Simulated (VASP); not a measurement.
Set up this calculation in VASP 6.6.1, as the native input.

```yaml
Task: density of states
Functional: PBE
Potentials_or_basis: VASP PAW PBE potentials, release 64 (Ni)
Cutoff: 520 eV
k_mesh: 14 × 14 × 8
Occupations: fermi-dirac, width 0.1 eV
Spin: no spin polarisation
Dipole_correction: no
k_mesh_for_the_DOS: 21 × 21 × 12
Occupations_for_the_DOS: tetrahedron
Further_INCAR_settings: ALGO = Fast; EDIFF = 1e-06
```

Ni:

```
Ni
1.0
     1.32971    2.30312    0.00000
    -1.32971    2.30312    0.00000
     0.00000    0.00000    4.18198
Ni
2
Cartesian
  -0.0001 1.5355 1.0455
  -0.0001 3.0708 3.1365
```

The cell was built by a generator and needn't be a form met in nature.

The input as run:

POSCAR

```
Ni
1.0
    1.3297090000      2.3031230000      0.0000000000
   -1.3297090000      2.3031230000      0.0000000000
    0.0000000000      0.0000000000      4.1819820000
Ni
2
Direct
    0.3333000000      0.3334000000      0.2500000000
    0.6666000000      0.6667000000      0.7500000000
```

INCAR.step1

```
ALGO = Fast ; EDIFF = 1E-6
ENCUT = 520 ; GGA = PE
ISIF = 2 ; ISMEAR = -1
LASPH = T ; LCHARG = T
LMAXMIX = 4 ; LREAL = F
LWAVE = F ; NBANDS = 17
NELM = 100 ; PREC = Accurate
SIGMA = 0.1
```

KPOINTS.step1

```
k-points
0
Gamma
  14 14 8
```

INCAR.step2

```
ALGO = Fast ; EDIFF = 1E-6
ENCUT = 520 ; GGA = PE
ICHARG = 11 ; ISIF = 2
ISMEAR = -5 ; LASPH = T
LCHARG = F ; LMAXMIX = 4
LORBIT = 10 ; LREAL = F
LWAVE = F ; NEDOS = 1001
NELM = 100 ; PREC = Accurate
SIGMA = 0.1
```

KPOINTS.step2

```
k-points
0
Gamma
  21 21 12
```

Potentials or basis: VASP PAW PBE potentials, release 64 (Ni).

The run is started by

```console
$ cat potpaw_PBE.64/Ni/POTCAR > POTCAR
$ cp INCAR.step1 INCAR
$ cp KPOINTS.step1 KPOINTS
$ mpirun -np 1 vasp_std > vasp.out
$ cp INCAR.step2 INCAR
$ cp KPOINTS.step2 KPOINTS
$ mpirun -np 1 vasp_std > vasp.out
```

Results of the run:

```json
{"Valence electrons inside the program's atomic spheres": "Ni 9.07"}
```

Caveat: the run has no spin polarisation.

Run time: 3.5 min on 1 thread of Intel(R) Xeon(R) Platinum 8488C (Sapphire Rapids), on a shared host, peak memory 0.37 GiB.
